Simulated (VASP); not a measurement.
HfTe2, 3 atoms in the cell. It takes space group P-3m1 (No. 164, trigonal). Conventional cell: a = 3.966 Å, b = 3.966 Å, c = 6.961 Å, α = 90.00°, β = 90.00°, γ = 120.00°. Around Hf (site symmetry -3m) lie 6 Te at 2.90 Å. Te (site symmetry 3m) has 3 Hf at 2.90 Å as nearest neighbours. The cell was built by a generator and needn't be a form met in nature.

- Program: VASP 6.6.1
- Task: relaxation of cell and atoms
- Functional: PBE
- Potentials or basis: VASP PAW PBE potentials, release 64 (Hf_pv, Te)
- Cutoff: 520 eV
- k mesh: 10 × 10 × 6
- Occupations: gaussian, width 0.1 eV
- Spin: no spin polarisation
- Further INCAR settings: ALGO = Normal; EDIFF = 1e-06; IBRION = 2; EDIFFG = -0.01; NSW = 90; ISIF = 3

Potentials or basis: VASP PAW PBE potentials, release 64 (Hf_pv, Te).

The run is started by

```sh
$ cat potpaw_PBE.64/Hf_pv/POTCAR potpaw_PBE.64/Te/POTCAR > POTCAR
$ mpirun -np 4 vasp_std > vasp.out
```

Hardware: 4 MPI ranks on Intel(R) Xeon(R) Platinum 8488C (Sapphire Rapids) (shared host).

Task: How long does it take, and how much memory?

Result: It took 3.1 min on 4 MPI ranks on Intel(R) Xeon(R) Platinum 8488C (Sapphire Rapids), on a shared host, peak memory 0.3 GiB a rank. Counts: scf iterations 109, k points 72, ion steps 18.
